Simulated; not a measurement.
Computed with DFT PBE, scalar-relativistic, plane waves, PAW. The final run on the 10-atom cell used 420 eV, a Γ-centred 16×16×16 mesh, 0.02 eV smearing and no spin polarisation.

Formation energies are uncorrected and refer to the elements' standard structures at the same level (N₂ as a molecule).

**Question.** Propose a candidate for a tetragonal narrow-gap semiconductor made of Al, N and Sc, with a gap near 0.3 eV, a formation energy near −1.47 eV/atom and about 10 Å³ per atom, in a cell of 10 atoms. Its symmetry should be I4/mmm (No. 139).

**Answer.** Sc3Al2N5, space group I4/mmm (No. 139). Around Sc on a site of symmetry 4mm lie 5 N at 2.13–2.19 Å, 1 N at 2.34 Å, 4 Al at 3.06 Å and 8 Sc at 3.10–3.18 Å; Sc on a site of symmetry 4/mmm is surrounded by 6 N at 2.15–2.19 Å, 8 Al at 3.07 Å and 4 Sc at 3.10 Å; around Al lie 6 N at 2.10–2.19 Å and 8 Sc at 3.06–3.07 Å; N on a site of symmetry 4mm is surrounded by 1 Al at 2.10 Å, 4 Sc at 2.19 Å and 1 Sc at 2.34 Å; 2 more sites not described.

```cif
data_structure
_symmetry_space_group_name_H-M 'I4/mmm'
_symmetry_Int_Tables_number 139
_cell_length_a 3.0999
_cell_length_b 3.0999
_cell_length_c 21.7466
_cell_angle_alpha 90.000
_cell_angle_beta 90.000
_cell_angle_gamma 90.000
_cell_volume 208.97
loop_
_atom_site_label
_atom_site_type_symbol
_atom_site_symmetry_multiplicity
_atom_site_Wyckoff_symbol
_atom_site_fract_x
_atom_site_fract_y
_atom_site_fract_z
_atom_site_occupancy
Sc1 Sc 4 e 0.00000 0.00000 0.19704 1
Sc2 Sc 2 a 0.00000 0.00000 0.00000 1
Al1 Al 4 e 0.50000 0.50000 0.09872 1
N1 N 4 e 0.50000 0.50000 0.19515 1
N2 N 4 e 0.50000 0.50000 0.40111 1
N3 N 2 b 0.50000 0.50000 0.00000 1
```

* Volume per atom: 10.45 Å³
* Density: 4.11 g/cm³
* Formation energy: −1.472 eV/atom
* Gap on the 16×16×16 mesh of the 10-atom cell: 0.35 eV

The cell was found from a structure generator's guess, not taken from experiment. The answer needn't be unique; the calculation gave this one.

Kohn–Sham gaps at this level usually fall short of measured ones. Small gaps are read on the mesh alone, and bands can cross between its points. Symmetry constrained the relaxation, so the result can be a saddle point.

Wall-clock times with 10 atoms in the input, where recorded: PBE single point, 4.8 s; PBE cell relaxation (2 runs), 33 s to 2.9 min each. They ran on 4 threads of AMD EPYC 7R43 (Zen 3). Launch command: `dft run input.yaml --threads 4 --pin off --max-ram 8192MiB --backend cpu --events-out ev --progress --plain --runs-dir out`. Each time covers all that its run computed. The hosts were shared, and the program was a development build.
